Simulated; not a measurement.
**What a trial cell of Hf3Si2 relaxes into**

These are results of DFT PBE, scalar-relativistic, plane waves, PAW, not measurements. Cutoff 420 eV, Gaussian smearing, Γ-centred meshes. Cell and atoms relax first on a coarse mesh, the cell is then made exact in the group found at 0.06 to 0.08 Å, and last on a converged mesh; the steps can't lower the symmetry of their start. No spin polarisation.

The guess for Hf3Si2 was proposed by analogy with related compounds (Immm, No. 71). Its size is a guess.

Space group Immm (No. 71). a = 3.760 Å, b = 5.400 Å, c = 8.370 Å, α = 90.00°, β = 90.00°, γ = 90.00°
| atom | site | symmetry | x | y | z |
| --- | --- | --- | --- | --- | --- |
| Hf | 2a | mmm | 0.0000 | 0.0000 | 0.0000 |
| Hf | 4j | mm2 | 0.0000 | 0.5000 | 0.7950 |
| Si | 4h | m2m | 0.5000 | 0.7200 | 0.0000 |

Energies over the elements count from the elements' standard structures at the same level, with no fitted energy shifts.

**Question.** Where does the relaxation end?

**Answer.** The symmetry stays Immm (No. 71). The volume per atom grows by 8.5 %, from 17.0 to 18.4 Å³. The shortest distance goes from 2.38 Å (Si–Si) to 2.37 Å (Si–Si). Conventional cell: a = 3.967 Å, b = 5.793 Å, c = 8.021 Å. Hf on a site of symmetry mmm has 4 Si at 2.62 Å, 4 Hf at 3.08 Å and 4 Hf at 3.33 Å; Hf on a site of symmetry mm2 is surrounded by 6 Si at 2.84–2.92 Å, 2 Hf at 3.08 Å, 3 Hf at 3.30–3.33 Å and 4 Hf at 3.58 Å; Si is surrounded by 1 Si at 2.37 Å, 2 Hf at 2.62 Å and 6 Hf at 2.84–2.92 Å.

```xyz
5
Lattice="-1.9835 2.8965 4.0103 1.9835 -2.8965 4.0103 1.9835 2.8965 -4.0103" Properties=species:S:1:pos:R:3 pbc="T T T"
Hf    0.0000    0.0000    0.0000
Hf    1.9835    0.0000    2.3607
Hf    0.0000    2.8965    1.6496
Si    0.0000    1.1864    4.0103
Si    1.9835    1.7101    0.0000
```

**Question.** How does it come out in energy, and is it a metal?

**Answer.**

| Quantity | Value |
| --- | --- |
| Energy over the elements | −0.61 eV/atom |
| Gap on the 10×10×10 mesh of the 5-atom cell | 0 eV (a metal) |

The last run used Gaussian smearing of 0.10 eV. Spin–orbit coupling, which can matter for Hf, is left out. Symmetry constrained the relaxation, so the result can be a saddle point. Another cell of the same search, in P4/mbm, lies 191 meV/atom lower, so this cell isn't the stable form at this level.

Cost: 3 of the runs behind this (PBE cell relaxation; inputs of 5 to 10 atoms) took 55 s to 5.4 min of wall time each, on one thread of Arm Neoverse V1. Launch command: `dft run input.yaml --threads 1 --pin off --max-ram 2560MiB --backend cpu --events-out ev --progress --plain --runs-dir out`. The hosts were shared, so the times are rough. The program was a development build.
